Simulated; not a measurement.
Trial structure of MnNi₃, not yet relaxed:

```xyz
4
Lattice="3.8028 0.0000 0.0000 -1.9014 3.2933 0.0000 0.0000 0.0000 3.6102" Properties=species:S:1:pos:R:3 pbc="T T T"
Mn    1.9014    1.0978    1.8051
Ni   -0.8893    2.7090    0.0000
Ni    0.0000    1.1687    0.0000
Ni    0.8893    2.7090    0.0000
```

Theory: DFT PBE, scalar-relativistic, plane waves, PAW. Settings: cutoff 420 eV, Γ-centred mesh 6×6×6 on the computed 4-atom cell, Gaussian smearing of 0.10 eV; collinear spin from starting moments -4.0 -2.0 -2.0 -2.0 μB.

The zero of energy is the elements' standard structures at the same level; no fitted shifts are applied.

Question: How far from equilibrium is it?

Answer: The pressure is 102.8 GPa (the mean over three directions, positive in compression), the largest force is 13.47 eV/Å, and the energy is +2.48 eV/atom against the elements. The shortest distance is 1.78 Å.

Question: Is it a good guess?

Answer: A poor one: relaxing gains about 2.3 eV/atom (the start's value is from the coarse mesh, so the gain is rough) in 20 ionic steps and ends at +0.19 eV/atom on the finer mesh. The symmetry goes from P-6m2 (No. 187) to P6/mmm (No. 191). The volume per atom grows by 3.5 %, from 11.3 to 11.7 Å³. The shortest distance goes from 1.78 Å (Ni–Ni) to 2.36 Å (Ni–Ni). Conventional cell: a = 4.724 Å, c = 2.422 Å. Mn has 2 Mn at 2.42 Å and 12 Ni at 2.65 Å; Ni has 6 Ni at 2.36–2.42 Å and 4 Mn at 2.65 Å.

The last run used collinear spin, a 12×12×18 mesh (in the run's order of axes) for its 4-atom cell and Gaussian smearing of 0.10 eV. Another magnetic order may lie lower. The relaxation can't lower the symmetry of the start, and the grade says only how near the guess is to its own end. Symmetry constrained the relaxation, so the result can be a saddle point.

Wall-clock times with 4 atoms in the input, where recorded: PBE single point, 5.8 s; PBE cell relaxation (2 runs), 85 to 97 s each. They ran on 4 threads of Arm Neoverse V1. Launch command: `dft run input.yaml --threads 4 --pin off --max-ram 8192MiB --backend cpu --events-out ev --progress --plain --runs-dir out`. The times give a sense of scale, and aren't a controlled comparison. The hosts were shared, so the times are rough. The program was a development build.
